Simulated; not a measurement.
**Ru (square sheet): how the settings move a single-point run**

How sensitive is a single-point run of Ru (square sheet) to its settings? A reference run comes first, then one run with altered input.

Method: reference: DFT, PBE, PAW with the program's default frozen-core files, scalar-relativistic.

### Step 1. The structure to begin with

Symmetry: P4/mmm, No. 123, tetragonal system. The conventional cell has a = 2.379 Å, b = 2.379 Å, c = 16.000 Å, α = 90.00°, β = 90.00°, γ = 90.00°. Ru (site symmetry 4/mmm) is surrounded by 4 Ru at 2.38 Å.

Structure file:

```cif
data_structure
_symmetry_space_group_name_H-M 'P 1'
_symmetry_Int_Tables_number 1
_cell_length_a 2.3788
_cell_length_b 2.3788
_cell_length_c 16.0000
_cell_angle_alpha 90.000
_cell_angle_beta 90.000
_cell_angle_gamma 90.000
_cell_volume 90.54
loop_
_atom_site_label
_atom_site_type_symbol
_atom_site_fract_x
_atom_site_fract_y
_atom_site_fract_z
_atom_site_occupancy
Ru1 Ru 0.00000 0.00000 0.50000 1
```

### Step 2. Baseline

Input file input.yaml:

```yaml
crystal:
  lattice:
    - [2.3788461783, 0.0, 0.0]
    - [0.0, 2.3788461783, 0.0]
    - [0.0, 0.0, 16.0]
  atoms:
    - { symbol: Ru, position: [0.0, 0.0, 0.5] }
kpoints:
  mp_grid: { grid: [14, 14, 1] }
  band_path:
    path:
      - [0.0, 0.0, 0.0]
      - [0.0, 0.5, 0.0]
      - [0.5, 0.5, 0.0]
      - [0.0, 0.0, 0.0]
      - [0.0, 0.0, 0.5]
      - [0.0, 0.5, 0.5]
      - [0.5, 0.5, 0.5]
      - [0.0, 0.0, 0.5]
      - [0.0, 0.5, 0.0]
    npoints: 8
scf:
  occupations: { method: fermi_dirac, width: 0.02 }
hamiltonian:
  xc: pbe
  pseudopotentials: { kind: paw }
output:
  forces: true
  stress: true
  eigenvalues: true
  efg: { contact_densities: true }
  populations: true
efield:
  axis: 3
  amplitude: 0
  dipole_correction: true
```

Command:

```
> dft run input.yaml --threads 2 --pin off --max-ram 4096MiB --backend cpu --events-out ev --progress --plain --runs-dir out
```

### Step 3. Changed: ecutwfc 22.0 Ry, ecutrho_ratio 6

input.yaml: that of step 2 with these lines changed.

```diff
@@ -32,2 +32,6 @@
   populations: true
+  write_density: true
+  write_potential: true
+  elf: true
+  volumetric_format: npy
 efield:
@@ -36 +40,4 @@
   dipole_correction: true
+basis:
+  ecutwfc: "22.0 Ry"
+  ecutrho_ratio: 6
```

Q: Predict the outcome of this session. Wanted: for each run, ending; energy change; gap; force.

**Answer**, as computed:

| run | ending | energy change | gap (eV) | force (eV/Å) | cycles | time |
| --- | --- | --- | --- | --- | --- | --- |
| reference | converged | 0 | 0.00 | 0.00 | 6 | 19 s |
| 1: ecutwfc 22.0 Ry, ecutrho_ratio 6 | converged | +179.0 meV/atom | 0.00 | 0.00 | 6 | 10 s |

Times don't compare one to one where runs were asked for different outputs or read a saved state (see the inputs); cycles may leave out searches for a lower state.

Residual by cycle in the longest SCF loop of each run; runs are numbered as in the table. The quantity is the density residual dr2, in eV.

| cycle | reference | run 1 |
| --- | --- | --- |
| 1 | 0.0156 | 0.0152 |
| 2 | 0.00631 | 0.00377 |
| 3 | 2.1e-4 | 1.3e-4 |
| 4 | 8.3e-6 | 3.9e-6 |
| 5 | 2.6e-7 | 5.3e-7 |
| 6 | 2.9e-8 | 3.8e-8 |

**Reading.** Changing the cutoff and numerical grids moves the energy by +179.0 meV/atom. The log warns that the cutoff is under what these potentials recommend, so the shift holds truncation error. Run 1 ran under the cutoff that the potentials recommend, as the log warns, so basis error is mixed into its values.

Time and hardware: of two timed runs behind this, the shorter took 10 s of wall time and the longer 19 s, on 2 threads of Intel Xeon at 2.5 GHz (Skylake/Cascade Lake). The hosts were shared with other jobs. The program was a development build.
